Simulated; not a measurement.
Notes on a calculation: ZrB2 in the AlB2-type structure

**The experiment.** The Crystallography Open Database holds a cell as deposited of hexagonal ZrB2 (space group P6/mmm), temperature not stated (1972): a, c = 3.165, 3.520 Å, 10.18 Å³/atom.

Method: PBE, scalar-relativistic; no spin polarisation; PAW, 420 eV, 12×12×10 k-mesh, Gaussian smearing of 0.05 eV; PAW files: the program's generated set soft_2.

The start was a prototype's sites filled with these elements; the Crystallography Open Database holds the compound in this structure.

The start, 1 % over the database's volume:

```cif
data_structure
_symmetry_space_group_name_H-M 'P 1'
_symmetry_Int_Tables_number 1
_cell_length_a 3.2040
_cell_length_b 3.2040
_cell_length_c 3.4692
_cell_angle_alpha 90.000
_cell_angle_beta 90.000
_cell_angle_gamma 120.000
_cell_volume 30.84
loop_
_atom_site_label
_atom_site_type_symbol
_atom_site_fract_x
_atom_site_fract_y
_atom_site_fract_z
_atom_site_occupancy
Zr1 Zr 0.00000 0.00000 0.00000 1
B1 B 0.33333 0.66667 0.50000 1
B2 B 0.66667 0.33333 0.50000 1
```

The runs in order:

```
run  level    k-mesh                    kind  V (Å³/atom)  P (GPa)  E − E(final) (meV/atom)  gap on the mesh (eV)
  1    PBE  12×12×10  cell and atoms relaxed        10.28      0.0                      0.0                 metal
```

The cell is relaxed to zero pressure at this level.

The final structure (symmetry read at 0.01 Å). It takes space group P6/mmm (No. 191, hexagonal). The conventional cell has a = 3.171 Å, b = 3.171 Å, c = 3.543 Å, α = 90.00°, β = 90.00°, γ = 120.00°. Zr (site symmetry 6/mmm) is surrounded by 12 B at 2.55 Å. Around B (site symmetry -6m2) lie 3 B at 1.83 Å. (Shells end 15 % past the nearest neighbour.)

```tsv
atom	site	symmetry	x	y	z
Zr	1a	6/mmm	0.0000	0.0000	0.0000
B	2d	-6m2	0.3333	0.6667	0.5000
```

At the final geometry the gap, band path included, is zero (metallic). The equation of state gives B0 = 238 GPa and B0′ = 4.0. Against the elements' standard states, run alike and uncorrected, the formation energy is -1.02 eV/atom. 

**Comparison.** The computed cell (3.171, 3.543 Å, 10.28 Å³/atom) differs from the database's by +1.0 % in volume, about +0.3 % in length. PBE usually overestimates volumes by a few per cent.

Wall times with 3 atoms in the input, where recorded: PBE fixed-volume relaxation (7 runs), 6.7 to 11 s each; PBE cell relaxation, 13 s; PBE single point, 20 s. They ran on 2 threads of Arm Neoverse N1. Launch command: `dft run input.yaml --threads 2 --pin off --max-ram 2662MiB --backend cpu --events-out ev --progress --plain --runs-dir out`. Each time covers all that its run computed. The hosts were shared with other jobs. The program was a development build.
